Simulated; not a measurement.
## Structure relaxation of PtPb3

Theory: DFT r2SCAN, scalar-relativistic, plane waves, PAW.

PtPb3 was placed on the BiF3 (D0_3) structure type (Fm-3m, No. 225), with Pt in place of Bi, Pb in place of F, at a guessed volume.

The final relaxation ran on this input, with the default PAW datasets:

```yaml
crystal:
  lattice:
    - [0.0, 3.708497133, 3.708497133]
    - [3.708497133, 0.0, 3.708497133]
    - [3.708497133, 3.708497133, 0.0]
  atoms:
    - { symbol: Pt, position: [0.0, 0.0, 0.0] }
    - { symbol: Pb, position: [0.5, 0.5, 0.5] }
    - { symbol: Pb, position: [0.25, 0.25, 0.25] }
    - { symbol: Pb, position: [0.75, 0.75, 0.75] }
basis:
  ecutwfc: 500
kpoints:
  mp_grid: { grid: [12, 12, 12] }
hamiltonian:
  xc: r2scan
scf:
  occupations: { method: gaussian, width: 0.1 }
output:
  forces: true
  stress: true
  eigenvalues: true
relax:
  adjacent_minimum: "off"
  f_tol: 0.01
  max_steps: 80
  cell: { stress_tol: 0.05 }
```

Launched as:

```bash
dft run input.yaml --threads 1 --pin off --max-ram 2560MiB --backend cpu --events-out ev --progress --plain --runs-dir out
```

The run took 2.3 min on 1 thread of Arm Neoverse V1, on a shared host, peak memory 0.8 GiB.

End of the output:

```
SCF converged after 5 iterations
Free energy (F): -48298.795744 eV
Harris-Foulkes:  -48298.795744 eV  (|F-HF|=0.00e0)
Internal energy: -48298.787724 eV  (E = F + TS)
E sigma→0 (E₀):  -48298.791734 eV
Entropy (-TS):   -0.008020 eV (-2.005 meV/atom)
Fermi energy:    13.160520 eV
--- Per-component energies (eV) ---
  E_band       = -347.566812
  E_kinetic    = 1506.098825
  E_local      = -4914.508567  (includes V_loc(G=0)·N_el)
  E_nonlocal   = 1255.453877
  E_hartree    = 1927.718293
  E_xc         = -874.166242
  E_vxc        = -772.455939  (∫ρ·V_xc dr)
  E_paw        = -40783.156806  (= ΣΔE_a)
  E_vpaw       = -1331.380318  (= ΣTr[D̂ρ^β])
  E_aug_tail   = 0.000219  (compensation charges beyond the density's cutoff)
  E_vtau       = 53.788642  (kinetic-family band-sum trace: ∫τ·v_τ [+ j·A + Jᵃ·Aᵃ] dr)
  E_ewald      = -6418.892336
  E_core_change = 2.665013  (= ΣΔE_core)
  E_smearing   = -0.008020  (= −TS)
  E_closure    =  0.000000  (closes the sum)
  Σ components = -48298.795744   (vs F -48298.795744, Δ=0.00e0)
--- Forces (eV/Å), atoms counted from 1 ---
  atom   1  Pt     0.00000000     0.00000000     0.00000000
  atom   2  Pb     0.00000000     0.00000000     0.00000000
  atom   3  Pb     0.00000000     0.00000000     0.00000000
  atom   4  Pb     0.00000000     0.00000000     0.00000000
  max |Σ_I F_I| component: 5.55e-17 eV/Å
--- Stress (GPa, compression-positive) ---
       -0.006638       0.000000       0.000000
        0.000000      -0.006638       0.000000
        0.000000       0.000000      -0.006638
  P = ⅓ Tr σ = -0.0066 GPa (-0.066 kbar)
--- Relaxed structure (3 steps of the walk, 3 accepted, 1 SCFs on fresh bases) ---
  F+E_penalty+E_count = -48298.79574385 eV   max|allowed force component| = 1.041e-16 eV/Å   (the final SCF, on the basis selected at the relaxed cell)
  cell:  # Å, volume = 101.1912 Å³
    - [0.000000, 3.698602, 3.698602]
    - [3.698602, 0.000000, 3.698602]
    - [3.698602, 3.698602, 0.000000]
  atoms:
    - { symbol: Pt, position: [0.000000, 0.000000, 0.000000] }
    - { symbol: Pb, position: [0.5, 0.5, 0.5] }
    - { symbol: Pb, position: [0.25, 0.25, 0.25] }
    - { symbol: Pb, position: [0.750000, 0.750000, 0.750000] }
```

Total energies depend on the potentials used, so only differences within one code and one set of settings carry meaning.

The result has space group Fm-3m (No. 225). Around Pt lie 8 Pb at 3.20 Å and 6 Pb at 3.70 Å; around Pb on Wyckoff site b (1 atom of the primitive cell) lie 8 Pb at 3.20 Å and 6 Pt at 3.70 Å; around Pb on Wyckoff site c (2 atoms of the primitive cell) lie 4 Pb at 3.20 Å, 4 Pt at 3.20 Å and 6 Pb at 3.70 Å.

Against the elements it lies at 0.14 eV/atom. Energies over the elements count from the elements' standard structures at the same level, with no empirical corrections.

The k mesh leaves about 4 meV/atom of noise in metals. Spin–orbit coupling is left out.

Symmetry constrained the relaxation, so the result can be a saddle point.